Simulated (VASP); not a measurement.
**From VASP inputs to the unnamed code: BeSe (strained zincblende)**

INCAR

```
LREAL = .FALSE.
EDIFF = 1E-7
ISMEAR = 0
PREC = Accurate
ISIF = 2
LASPH = .TRUE.
IBRION = -1
ALGO = Normal
ENCUT = 520
METAGGA = R2SCAN
LWAVE = .FALSE.
SIGMA = 0.01
NSW = 0
NELM = 120
LCHARG = .FALSE.
NBANDS = 11
```

KPOINTS

```
KPOINTS created by Atomic Simulation Environment
0
Gamma
8 8 8
0 0 0
```

KPOINTS_OPT

```
special points
6
Reciprocal
0.0000000000 0.0000000000 0.0000000000 1
-0.5000000000 -0.5000000000 0.0000000000 1
-0.3750000000 -0.3750000000 0.2500000000 1
-0.3750000000 0.0000000000 0.3750000000 1
0.0000000000 0.0000000000 0.5000000000 1
-0.5000000000 -0.2500000000 0.2500000000 1
```

POSCAR

```
Be Se
 1.0000000000000000
    -0.0099369862000000    2.5810353763000000    2.5810353763000000
     2.5810353763000000   -0.0099369862000000    2.5810353763000000
     2.5710983901000000    2.5710983901000000    0.0000000000000000
 Be  Se
   1   1
Cartesian
 -0.0000000000000000 -0.0000000000000000 -0.0019870982556248
  1.2855491950500000  1.2855491950500000  1.2925047864056247
```

VASP ran with the recommended PBE PAW datasets (8 valence electrons in the cell).

**Question.** Translate these files to an unnamed-code input.

**Answer.** 

```yaml
crystal:
  lattice:
    - [-0.0099369862, 2.5810353763, 2.5810353763]
    - [2.5810353763, -0.0099369862, 2.5810353763]
    - [2.5710983901, 2.5710983901, 0.0]
  atoms:
    - { symbol: Be, position: [-0.0003849421, -0.0003849421, 0.0003849421] }
    - { symbol: Se, position: [0.2503849421, 0.2503849421, 0.2496150579] }
kpoints:
  mp_grid: { grid: [8, 8, 8] }
  band_path:
    path:
      - [0.0, 0.0, 0.0]
      - [-0.5, -0.5, 0.0]
      - [-0.375, -0.375, 0.25]
      - [-0.375, 0.0, 0.375]
      - [0.0, 0.0, 0.5]
      - [-0.5, -0.25, 0.25]
    npoints: 1
hamiltonian:
  xc: r2scan
scf:
  occupations: { method: fixed }
  n_extra_bands: 4
output:
  forces: true
  stress: true
  eigenvalues: true
```

Other inputs would serve too.

|  | VASP | unnamed code |
| --- | --- | --- |
| gap between bands v and c | 3.09 eV | 3.09 eV |
| least direct gap | 5.00 eV | 5.00 eV |
| pressure | 0.3 GPa | 0.0 GPa |

The two codes use different PAW datasets and cutoffs. VASP's cell holds 8 valence electrons and the unnamed code's 18. The unnamed code's stress includes a Pulay correction; VASP's doesn't.

Time and hardware: the r2SCAN single point behind this (2 atoms in its input) took 1.8 min (wall time) on one MPI rank of Intel Xeon Platinum 8488C. Launch command: `mpirun -np 1 vasp_std`. The host was shared with other jobs, which can slow a run.
